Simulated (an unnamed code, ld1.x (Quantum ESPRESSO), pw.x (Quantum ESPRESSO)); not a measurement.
## pw.x on bcc V: one setting changed

Potential: norm-conserving Troullier–Martins (Kleinman–Bylander form), ld1.x (Quantum ESPRESSO) 7.5, PBE; core [Ar], reference 3d3 4s2 4p0; waves: 4s (bound): rc 1.95 bohr; 4p (bound, empty): rc 2.85 bohr; 3d (bound): rc 1.92 bohr; local part: all-electron potential smoothed inside 1.95 bohr (lloc = -2); core correction: a·sin(br)/r model core inside 1.20 bohr.

The reference run (k-mesh 15³, cutoffs 85/340 Ry, Fermi–Dirac 0.01 Ry, mixing_beta 0.4, conv_thr 1e-9, no spin) gives -1.11 GPa at 13.429 Å³/atom, where all-electron LAPW gives 0.92 GPa. This run, with its own iteration cap, changes degauss to 1e-05, a wrong or extreme entry chosen on purpose.

```
&control
  calculation='scf', prefix='x', pseudo_dir='./', outdir='./tmp', tstress=.true., disk_io='none'
/
&system
  ibrav=0, nat=1, ntyp=1, ecutwfc=85, ecutrho=340, nbnd=9,
  occupations='smearing', smearing='fd', degauss=1e-05
/
&electrons
  conv_thr=1e-09, mixing_beta=0.4, electron_maxstep=70
/
ATOMIC_SPECIES
V 1.0 V.UPF
CELL_PARAMETERS angstrom
  -1.49736575 1.49736575 1.49736575
  1.49736575 -1.49736575 1.49736575
  1.49736575 1.49736575 -1.49736575
ATOMIC_POSITIONS crystal
V 0.0000 0.0000 0.0000
K_POINTS automatic
15 15 15 0 0 0
```

```bash
pw.x < V.scf.in > V.scf.out
```

Q: How does the run end?

A: It converges in 7 iterations; the free energy moves by +49.8 meV/atom and the pressure by -0.94 GPa. With next to no smearing the run approaches the zero-width result on this mesh, which converges more slowly with k-points.

```
Message from routine setup:
     using ibrav=0 with symmetry is DISCOURAGED, use correct ibrav instead
     lattice parameter (alat)  =       4.9010  a.u.
     unit-cell volume          =      90.6234 (a.u.)^3
     number of electrons       =         5.00
     number of Kohn-Sham states=            9
     kinetic-energy cutoff     =      85.0000  Ry
     charge density cutoff     =     340.0000  Ry
     scf convergence threshold =      1.0E-09
     Exchange-correlation= PBE
     number of k points=   120  Fermi-Dirac smearing, width (Ry)=  0.0000
     iteration #  1     ecut=    85.00 Ry     beta= 0.40
     total energy              =     -22.06482360 Ry
     estimated scf accuracy    <       0.07120678 Ry
     iteration #  2     ecut=    85.00 Ry     beta= 0.40
     total energy              =     -22.07724881 Ry
     estimated scf accuracy    <       0.00066398 Ry
     iteration #  3     ecut=    85.00 Ry     beta= 0.40
     total energy              =     -22.07745039 Ry
     estimated scf accuracy    <       0.00018422 Ry
     iteration #  4     ecut=    85.00 Ry     beta= 0.40
     total energy              =     -22.07745301 Ry
     estimated scf accuracy    <       0.00000419 Ry
     iteration #  5     ecut=    85.00 Ry     beta= 0.40
     total energy              =     -22.07745345 Ry
     estimated scf accuracy    <       0.00000006 Ry
     iteration #  6     ecut=    85.00 Ry     beta= 0.40
     total energy              =     -22.07745347 Ry
     estimated scf accuracy    <       0.00000001 Ry
     iteration #  7     ecut=    85.00 Ry     beta= 0.40
     the Fermi energy is    10.8142 ev
!    total energy              =     -22.07745347 Ry
     estimated scf accuracy    <          3.8E-11 Ry
     smearing contrib. (-TS)   =      -0.00000017 Ry
     The total energy is F=E-TS. E is the sum of the following terms:
     one-electron contribution =       8.15667588 Ry
     hartree contribution      =       0.70143037 Ry
     xc contribution           =     -14.85899804 Ry
     ewald contribution        =     -16.07656151 Ry
     convergence has been achieved in   7 iterations
          total   stress  (Ry/bohr**3)                   (kbar)     P=      -20.53
     Message from routine punch:
     Nothing written, as per user request (disk_io='none')
```

The run took about 14 s on one core of a shared host (Intel(R) Xeon(R) Platinum 8259CL CPU @ 2.50GHz, 96 threads, 755 GiB, load 50).
